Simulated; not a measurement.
Input

```yaml
crystal:
  lattice:
    - [0.0, 2.7385611881, 2.7385611881]
    - [2.7385611881, 0.0, 2.7385611881]
    - [2.7385611881, 2.7385611881, 0.0]
  atoms:
    - { symbol: Ir, position: [0.125, 0.125, 0.125] }
    - { symbol: Ir, position: [0.875, 0.875, 0.875] }
hamiltonian:
  xc: lda
  pseudopotentials:
    kind: paw_fr
    paw:
      Ir: "pseudopotentials/Ir.paw"
basis:
  ecutwfc: 420
  fft_grid_basis: typed
kpoints:
  mp_grid: { grid: [10, 10, 10], shift: [0, 0, 0] }
magnetization:
  noncollinear: true
  spin_orbit: true
scf:
  occupations: { method: fermi_dirac, width: 0.1 }
```

Output

```
Warning: the record states the generating functional pbe (its physics header spells it `PBE`), which answers neither for hamiltonian.xc's functional nor for the lda family's — results may be inconsistent (PPs are generated against a specific XC)
Engine: dft, x86_64-unknown-linux-gnu
Pseudopotentials: kind: paw_fr
Pseudopotential: Ir, paw_fr, valence charge 17, recommended cutoff 420 eV (normal) 
Functional definition: SPW92
  exchange = slater_x
  correlation = pw_c
non-collinear run that drives no moment, with spin-orbit: no starting moment large enough to seed its density (crystal.atoms[].spin), no starting occupations that ask for one, no magnetisation constraint and no magnetic field, so the semilocal B_xc is pinned to zero
Crystal: 2 atoms, lattice volume = 41.077 Å³
Basis set: ecut = 420 eV, 821 PW (Γ)
Bands: 42, of which v1, the nominal top of the filled ones, is band 34 counted from 1 (33 counted from 0)
Symmetry: 48 space group operations + 48 with time reversal
Magnetic group: BNS 227.129 (UNI 1631), of the structure as read, at distance tolerance 3.5e-5 Å
k-points: 47 of 1000
Projection manifold: j_resolved (fully-relativistic pseudo-atomic orbitals)
Non-local potential: Ir, projectors of the file, l = 0: 3, l = 1: 4, l = 2: 4, l = 3: 2
PAW form: soft (Blöchl's): semilocal exchange-correlation on the pseudo side does not see the compensation charge
PAW frozen core: Ir, regenerated for the run's functional, and the local potential with it (the file was generated under x = pbe(κ = 0.804, μ = 0.2195149727645171), c = pbe(β = 0.06672455060314922))
PAW one-centre angular grid: Ir, 590 points (default); XC on 64 Gauss nodes
Initial density: superposition of atomic densities (chi_scale 0.1, normalization cell)
Initial wavefunctions: pseudopotential atomic-orbital guess
Functional: x = slater, c = lda
SCF iter   1: F=—  HF=-23385.799806 eV  |F-HF|=—  |Δ(HF+E_count)|=         —  Δρ=4.56e-2  dr2=4.61e-1  dr2_m=0.00e0 (ungated)  ethr=3.10e-3  |M|=0.00e0 ∫|m|=0.00e0 μB  |m|>n=0.0e0 m-floor=0.0e0 τ_xc=0.0e0  β_m=0.30  ⟨swp⟩=6.8  Hψ=4437  notcnv=0
spin=Noncollinear: Kerker preconditioning applied to the charge; magnetization (m_x, m_y, m_z) channels mix plain (no charge-response kernel on spin).
SCF iter   2: F=—  HF=-23385.720345 eV  |F-HF|=—  |Δ(HF+E_count)|=   7.95e-2  Δρ=3.44e-2  dr2=2.70e-1  dr2_m=0.00e0 (ungated)  ethr=1.36e-3  |M|=0.00e0 ∫|m|=0.00e0 μB  |m|>n=0.0e0 m-floor=0.0e0 τ_xc=0.0e0  β_m=0.65  ⟨swp⟩=1.0  Hψ=1175  notcnv=0
SCF iter   3: F=—  HF=-23385.619435 eV  |F-HF|=—  |Δ(HF+E_count)|=   1.01e-1  Δρ=4.03e-3  dr2=1.08e-2  dr2_m=0.00e0 (ungated)  ethr=7.94e-4  |M|=0.00e0 ∫|m|=0.00e0 μB  |m|>n=0.0e0 m-floor=0.0e0 τ_xc=0.0e0  β_m=0.82  ⟨swp⟩=2.0  Hψ=1579  notcnv=0
SCF iter   4: F=—  HF=-23385.617038 eV  |F-HF|=—  |Δ(HF+E_count)|=   2.40e-3  Δρ=2.56e-3  dr2=2.00e-3  dr2_m=0.00e0 (ungated)  ethr=3.17e-5  |M|=0.00e0 ∫|m|=0.00e0 μB  |m|>n=0.0e0 m-floor=0.0e0 τ_xc=0.0e0  β_m=0.86  ⟨swp⟩=2.1  Hψ=1584  notcnv=0
SCF iter   5: F=—  HF=-23385.616477 eV  |F-HF|=—  |Δ(HF+E_count)|=   5.61e-4  Δρ=5.48e-4  dr2=1.60e-4  dr2_m=0.00e0 (ungated)  ethr=5.87e-6  |M|=0.00e0 ∫|m|=0.00e0 μB  |m|>n=0.0e0 m-floor=0.0e0 τ_xc=0.0e0  β_m=0.93  ⟨swp⟩=2.1  Hψ=1428  notcnv=0
SCF iter   6: F=—  HF=-23385.616469 eV  |F-HF|=—  |Δ(HF+E_count)|=   7.82e-6  Δρ=1.32e-4  dr2=1.08e-5  dr2_m=0.00e0 (ungated)  ethr=4.72e-7  |M|=0.00e0 ∫|m|=0.00e0 μB  |m|>n=0.0e0 m-floor=0.0e0 τ_xc=0.0e0  β_m=0.97  ⟨swp⟩=1.8  Hψ=1215  notcnv=0
SCF iter   7: F=—  HF=-23385.616468 eV  |F-HF|=—  |Δ(HF+E_count)|=   4.42e-7  Δρ=1.72e-5  dr2=1.17e-7  dr2_m=0.00e0 (ungated)  ethr=3.17e-8  |M|=0.00e0 ∫|m|=0.00e0 μB  |m|>n=0.0e0 m-floor=0.0e0 τ_xc=0.0e0  β_m=0.98  ⟨swp⟩=2.2  Hψ=1369  notcnv=0
SCF iter   8: F=-23385.616468 eV  HF=-23385.616468 eV  |F-HF|=1.89e-10  |Δ(HF+E_count)|=   7.75e-8  Δρ=1.77e-6  dr2=9.25e-10  dr2_m=0.00e0 (ungated)  ethr=2.94e-10  |M|=0.00e0 ∫|m|=0.00e0 μB  |m|>n=0.0e0 m-floor=0.0e0 τ_xc=0.0e0  ⟨swp⟩=2.0  Hψ=1736  notcnv=0
SCF 1 converged in 8 iterations: F = -23385.616468 eV  dr2 = 9.25e-10
SCF converged after 8 iterations
Magnetization: |M| = 0.0000 μB,  M = (+0.0000, +0.0000, +0.0000) μB
Absolute magnetization: 0.0000 μB (∫|m|)
  site 0: m = (+0.0000, +0.0000, +0.0000) μB, |m| = 0.0000 μB  (R = 0.98 Å)
  site 1: m = (+0.0000, +0.0000, +0.0000) μB, |m| = 0.0000 μB  (R = 0.98 Å)
Free energy (F): -23385.616468 eV
Harris-Foulkes:  -23385.616468 eV  (|F-HF|=1.89e-10)
Internal energy: -23385.547884 eV  (E = F + TS)
E sigma→0 (E₀):  -23385.582176 eV
Entropy (-TS):   -0.068585 eV (-34.292 meV/atom)
Fermi energy:    16.062120 eV
--- Per-component energies (eV) ---
  E_band       = -507.670408
  E_kinetic    = 1239.615707
  E_local      = -3563.873577  (includes V_loc(G=0)·N_el)
  E_nonlocal   = 146.986186
  E_hartree    = 1368.154102
  E_xc         = -528.631545
  E_vxc        = -594.473495  (∫ρ·V_xc dr)
  E_paw        = -17955.770606  (= ΣΔE_a)
  E_vpaw       = -472.235075  (= ΣTr[D̂ρ^β])
  E_aug_tail   = 0.000102  (compensation charges beyond the density's cutoff)
  E_ewald      = -4092.869446
  E_core_change = 0.841193  (= ΣΔE_core)
  E_smearing   = -0.068585  (= −TS)
  E_closure    = 0.000000  (closes the sum)
  Σ components = -23385.616468   (vs F -23385.616468, Δ=0.00e0)
```

The run behind this (2 atoms in its input) took 2.1 s on 2 threads (processor not recorded). The program was a development build.
